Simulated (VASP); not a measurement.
# Hf: self-consistent run

Hf, P-3m1 (no. 164), 2 atoms in the cell. LDA; PAW potentials Hf_pv (LDA set).

The cell is changed on purpose: last atom moved by 0.08 Å along z, cell strained by +1.5% along z.

What the run is for: all.

## Input

INCAR:
```
SYSTEM = Hf
ADDGRID = .False. ; ALGO = Normal
EDIFF = 1E-8 ; ENCUT = 580
GGA = CA ; GGA_COMPAT = .False.
ISIF = 2 ; ISMEAR = 1
LASPH = .True. ; LCHARG = .False.
LREAL = .False. ; LWAVE = .False.
NBANDS = 30 ; NELM = 120
PREC = Accurate ; SIGMA = 0.05
```

KPOINTS:
```
Automatic mesh
0
Gamma
  19 19 10
  0 0 0
```

POSCAR:
```
Hf
1.0
    3.1967000000      0.0000000000      0.0000000000
   -1.5983500000      2.7684234083      0.0000000000
    0.0000000000      0.0000000000      5.1336670000
Hf
2
Direct
    0.6666666700      0.3333333300      0.7500000000
    0.3333333300      0.6666666700      0.2658171500
```

Commands:
```
cat potpaw_LDA.64/Hf_pv/POTCAR > POTCAR
mpirun -np 1 vasp_std > vasp.out
```

## Result

- Pressure (GPa): -8.84
- Gap on the mesh (eV): 0.000
- Fermi level (eV): 4.689

The largest force is 0.174 eV/A.

VASP 6.6.1 took 238 s on 1 core (Intel Xeon Platinum 8488C (Sapphire Rapids)), a shared host.
